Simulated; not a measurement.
Structure optimisation: gallium, A15

Computed with an electronic-structure code, DFT, PBE, plane waves (420 eV) with PAW, scalar-relativistic.

k-point mesh 5×5×5, Fermi-Dirac smearing 0.1 eV, no spin polarisation. Cell and atoms relax.

Starting structure:

```yaml
crystal:
  lattice:
    - [5.3919379051, 0.0, 0.0]
    - [0.0, 5.3919379051, 0.0]
    - [0.0, 0.0, 5.3919379051]
  atoms:
    - { symbol: Ga, position: [0.0, 0.0, 0.0] }
    - { symbol: Ga, position: [0.5, 0.5, 0.5] }
    - { symbol: Ga, position: [0.25, 0.0, 0.5] }
    - { symbol: Ga, position: [0.75, 0.0, 0.5] }
    - { symbol: Ga, position: [0.5, 0.25, 0.0] }
    - { symbol: Ga, position: [0.5, 0.75, 0.0] }
    - { symbol: Ga, position: [0.0, 0.5, 0.25] }
    - { symbol: Ga, position: [0.0, 0.5, 0.75] }
hamiltonian:
  xc: pbe
  pseudopotentials:
    kind: paw
    paw:
      Ga: "pseudopotentials/Ga.paw"
basis:
  ecutwfc: 420
  fft_grid_basis: typed
kpoints:
  mp_grid: { grid: [5, 5, 5], shift: [0, 0, 0] }
magnetization:
  spin_polarized: false
scf:
  occupations: { method: fermi_dirac, width: 0.1 }
relax:
  max_steps: 60
  f_tol: 0.01
  cell: {}
```

Q: What cell does the relaxation end in?

A: Pm-3n with a = 5.380 Å; 19.46 Å³ per atom against 19.59 at the start (-0.7 %).

Q: How much energy does the relaxation gain?

A: 0.1 meV per atom.

The PBE relaxation behind this (8 atoms in its input) took 21 s on 2 threads (processor not recorded). The program was a development build.
